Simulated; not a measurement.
**(110) slab of diamond Si, 21.1 Å thick as cut, ended by OH**

PAW, plane waves, no spin–orbit coupling unless named; atoms relaxed with PBEsol, the curve by HSE06. The curve holds the local part of the PAW potentials, so its shape inside matter depends on the files.

```
Si O H
1.0
     2.71639   -2.71639    0.00000
     0.00000    0.00000    5.43279
   -25.90033  -25.90033    0.00000
Si O H
24 4 4
Direct
  0.99970 0.99823 0.63092
  0.00044 0.99965 0.42118
  0.00948 0.00403 0.20971
  0.99111 0.24421 0.79002
  0.99979 0.24863 0.57851
  0.00065 0.25010 0.36878
  0.99950 0.00104 0.73604
  0.99999 0.99890 0.52606
  0.00066 0.00020 0.31636
  0.99984 0.24820 0.68332
  0.00020 0.24934 0.47363
  0.00113 0.24742 0.26365
  0.49116 0.50050 0.79001
  0.49979 0.49853 0.57851
  0.50065 0.50004 0.36875
  0.49950 0.74462 0.73609
  0.49999 0.74895 0.52609
  0.50067 0.75047 0.31636
  0.49983 0.49790 0.68335
  0.50020 0.49930 0.47362
  0.50113 0.50383 0.26361
  0.49971 0.74828 0.63095
  0.50044 0.74975 0.42120
  0.50950 0.74772 0.20966
  0.02801 0.20848 0.17518
  0.97247 0.03949 0.82451
  0.47263 0.70426 0.82463
  0.52817 0.54364 0.17509
  0.82794 0.32982 0.17383
  0.17275 0.91837 0.82588
  0.67275 0.82552 0.82598
  0.32803 0.42244 0.17375
```

Planar mean of the electrostatic potential energy along the normal, from the vacuum level:

z (Å), v (eV) and a bar:
```
     0.00       0.00 ##############################
     0.29       0.00 ##############################
     0.73       0.00 ##############################
     1.03       0.00 ##############################
     1.32       0.00 ##############################
     1.76       0.00 ##############################
     2.05       0.00 ##############################
     2.34       0.00 ##############################
     2.64       0.00 ##############################
     3.08       0.00 ##############################
     3.37       0.00 ##############################
     3.66       0.00 ##############################
     4.10       0.00 ##############################
     4.40      -0.01 ##############################
     4.69      -0.03 ##############################
     5.13      -0.19 ##############################
     5.42      -0.55 #############################
     5.71      -1.68 ###########################
     6.15      -8.36 #############
     6.45     -11.15 #######
     6.74      -9.55 ##########
     7.03      -9.12 ###########
     7.47     -13.86 ##
     7.77     -14.63 
     8.06     -12.02 #####
     8.50      -6.41 #################
     8.79      -6.07 ##################
     9.08      -9.03 ############
     9.52     -14.22 #
     9.82     -14.07 #
    10.11     -10.81 ########
    10.40      -6.97 ################
    10.84      -6.96 ################
    11.14     -10.79 ########
    11.43     -14.04 #
    11.87     -13.01 ###
    12.16      -9.10 ###########
    12.45      -6.27 #################
    12.89      -8.54 #############
    13.19     -12.55 ####
    13.48     -14.58 
    13.92     -11.39 #######
    14.21      -7.43 ###############
    14.50      -6.14 #################
    14.80      -8.33 #############
    15.24     -13.85 ##
    15.53     -14.38 #
    15.82     -11.61 ######
    16.26      -6.40 #################
    16.56      -6.65 ################
    16.85     -10.16 #########
    17.29     -14.53 
    17.58     -13.48 ##
    17.87      -9.77 ##########
    18.17      -6.48 #################
    18.61      -7.92 ##############
    18.90     -11.96 ######
    19.19     -14.48 
    19.63     -12.03 #####
    19.93      -7.99 ##############
    20.22      -6.11 #################
    20.66      -9.70 ##########
    20.95     -13.43 ###
    21.24     -14.54 
    21.68     -10.23 #########
    21.98      -6.69 ################
    22.27      -6.38 #################
    22.56      -9.48 ###########
    23.00     -14.35 #
    23.30     -13.88 ##
    23.59     -10.45 #########
    24.03      -6.14 #################
    24.32      -7.39 ###############
    24.61     -11.33 #######
    25.05     -14.57 
    25.35     -12.57 ####
    25.64      -8.54 #############
    26.08      -6.15 #################
    26.37      -8.87 ############
    26.67     -12.85 ####
    26.96     -14.60 
    27.40     -10.99 ########
    27.69      -7.03 ################
    27.98      -5.88 ##################
    28.42     -10.09 #########
    28.72     -13.79 ##
    29.01     -14.66 
    29.45     -10.30 #########
    29.74      -8.96 ############
    30.04     -10.68 ########
    30.33     -10.30 #########
    30.77      -3.25 #######################
    31.06      -0.89 ############################
    31.35      -0.30 #############################
    31.79      -0.06 ##############################
    32.09      -0.02 ##############################
    32.38      -0.01 ##############################
    32.82       0.00 ##############################
    33.11       0.00 ##############################
    33.41       0.00 ##############################
    33.84       0.00 ##############################
    34.14       0.00 ##############################
    34.43       0.00 ##############################
    34.72       0.00 ##############################
    35.16       0.00 ##############################
    35.46       0.00 ##############################
    35.75       0.00 ##############################
    36.19       0.00 ##############################
    36.48       0.00 ##############################
```

How far below the vacuum level do the top filled and the lowest empty level lie, by each functional?

PBEsol: 5.37 and 4.71 eV (gap 0.66 eV, a 6×4×1 mesh); HSE06: 5.87 and 4.49 eV (gap 1.38 eV, a 4×3×1 mesh). Either level can be a surface state and not a band edge of the crystal.

The hydroxyls cap the dangling bonds on both faces and lie almost flat, each donating a short hydrogen bond to its neighbour, so that they form chains along the surface. With the O–H bonds nearly in the plane, their dipoles do little to offset the outward Si–O dipole, whose negative end faces the vacuum. This probably explains why the HSE06 levels, at 5.87 and 4.49 eV, lie deeper than is usual for clean or hydrogen-terminated silicon.

HSE06 widens the gap from both sides, but mostly by lowering the filled level, as expected when exact exchange binds the occupied states more strongly. Its gap of 1.38 eV exceeds that of bulk silicon, which suggests confinement across the thin film. The PBEsol gap stays below the measured bulk value despite that confinement, the familiar semilocal underestimate. Because silicon's conduction valleys lie away from the zone centre, either mesh may miss the true minimum, so neither the confinement shift nor the exact difference between the functionals is settled.

Wall time of the runs: PBEsol single point (2 atoms), 2.1 s on one NVIDIA GB300 GPU, with 8 threads; PBEsol relaxation (32 atoms), 18 s on one NVIDIA GB200 GPU, with 8 threads; HSE06 single point (2 runs, 2 to 32 atoms), 15 to 54 s each on one NVIDIA GB200 or GB300 GPU, with 8 threads. They ran on one NVIDIA GB200 or GB300 GPU, with 8 threads of Arm Neoverse V2. This isn't a like-for-like benchmark. The hosts were shared, so the times are rough. The program was a development build.
